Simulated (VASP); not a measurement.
# NaH: relaxation of the cell

NaH, Fm-3m (no. 225), 2 atoms in the cell. PBE; PAW potentials Na_pv, H (PBE set).

The cell is changed on purpose: volume scaled by 1.02.

What the run is for: cell; Relaxation passes: 3.

## Input

INCAR.step1:
```
SYSTEM = NaH
GGA      = PE             ! functional
ISMEAR   = 0              ! smearing method
SIGMA    = 0.03           ! smearing width, eV
LWAVE    = .False.        ! write WAVECAR
LCHARG   = .False.        ! write CHGCAR
NSW      = 80             ! ionic steps
PREC     = Accurate       ! precision mode
LASPH    = .True.         ! aspherical terms in the spheres
LREAL    = .False.        ! projectors in reciprocal space
ALGO     = Normal         ! electronic algorithm
EDIFF    = 1E-7           ! SCF threshold, eV
NELM     = 120            ! most SCF steps
GGA_COMPAT= .False.      
IBRION   = 2              ! ionic algorithm
ISIF     = 3              ! what is computed and relaxed
EDIFFG   = -0.002         ! ionic threshold
NELMIN   = 4            
ENCUT    = 690            ! plane-wave cutoff, eV
EFERMI   = MIDGAP       
POTIM    = 0.5            ! step
```

INCAR.step4, as INCAR.step1 but for:
```
- NSW = 80
- IBRION = 2
- ISIF = 3
- EDIFFG = -0.002
- NELMIN = 4
- POTIM = 0.5
+ ISIF = 2
```

KPOINTS:
```
Automatic mesh
0
Gamma
  10 10 10
  0 0 0
```

POSCAR.step1:
```
NaH
1.0
    0.0000000000      2.4561594113      2.4561594113
    2.4561594113      0.0000000000      2.4561594113
    2.4561594113      2.4561594113      0.0000000000
Na H
1 1
Direct
    0.0000000000      0.0000000000      0.0000000000
    0.5000000000      0.5000000000      0.5000000000
```

Commands (each step's output is kept before the next begins):
```
cat potpaw_PBE.64/Na_pv/POTCAR potpaw_PBE.64/H/POTCAR > POTCAR
cp INCAR.step1 INCAR
cp POSCAR.step1 POSCAR
mpirun -np 1 vasp_std > vasp.out
cp CONTCAR POSCAR
mpirun -np 1 vasp_std > vasp.out
cp CONTCAR POSCAR
mpirun -np 1 vasp_std > vasp.out
cp CONTCAR POSCAR
cp INCAR.step4 INCAR
mpirun -np 1 vasp_std > vasp.out
```

## Result

- Volume (A^3): 28.217
- Pressure left (GPa): 0.00
- Ionic steps: 6
- SCF steps in all: 68

Ionic steps (each pass sets up its plane waves anew for its first cell):

| Pass | Step | Energy (eV) | Volume (A^3/atom) | Pressure (GPa) | SCF steps |
|---|---|---|---|---|---|
| 1 | 1 | -5.08327 | 14.8173 | -1.04 | 12 |
| 1 | 2 | -5.08558 | 14.6126 | -0.76 | 7 |
| 1 | 3 | -5.08798 | 14.1924 | -0.13 | 7 |
| 1 | 4 | -5.08804 | 14.1084 | 0.01 | 6 |
| 2 | 5 | -5.08788 | 14.1084 | 0.00 | 12 |
| 3 | 6 | -5.08788 | 14.1084 | 0.00 | 12 |

The volume after each pass is 14.1084, 14.1084, 14.1084 A^3/atom.

VASP 6.6.1 took 67 s on 1 core (AMD EPYC 9R14 (Zen 4)), a shared host.
